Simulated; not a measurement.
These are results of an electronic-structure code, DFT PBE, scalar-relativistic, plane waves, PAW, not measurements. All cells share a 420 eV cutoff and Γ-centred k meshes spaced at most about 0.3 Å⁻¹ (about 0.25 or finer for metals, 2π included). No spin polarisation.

These are static total energies at zero pressure.

Question: Which of these relaxed structures of AlMo₃C is the lowest in energy?
1.

Space group P-4m2 (No. 115). a = 2.945 Å, b = 2.945 Å, c = 8.291 Å, α = 90.00°, β = 90.00°, γ = 90.00°
```tsv
atom	site	symmetry	x	y	z
Al	1a	-4m2	0.0000	0.0000	0.0000
Mo	1d	-4m2	0.0000	0.0000	0.5000
Mo	2g	2mm.	0.0000	0.5000	0.7525
C	1b	-4m2	0.5000	0.5000	0.0000
```

2.

Space group Pm-3m (No. 221). a = 4.144 Å, b = 4.144 Å, c = 4.144 Å, α = 90.00°, β = 90.00°, γ = 90.00°
```
atom  site  symmetry       x       y       z
  Al    1a      m-3m  0.0000  0.0000  0.0000
  Mo    3c    4/mm.m  0.0000  0.5000  0.5000
   C    1b      m-3m  0.5000  0.5000  0.5000
```

Answer: 2. The other, cell 1, lies 0.77 eV/atom higher. Forms: cell 2 antiperovskite type, Pm-3m; cell 1 P-4m2. Counting Al or Mo atoms around C (for each partner element, those within 1.25 times its shortest distance or 1.15 times the sum of covalent radii, where it is the nearest in units of that sum or under 1.3): cell 2 has C 6; cell 1 has C 8. Both come from invented guesses. Shaken at random and relaxed again, cell 2 came back.

Cells without such a test can be saddle points. Some types were kept out of the candidates beforehand, so the set may lack a known form.
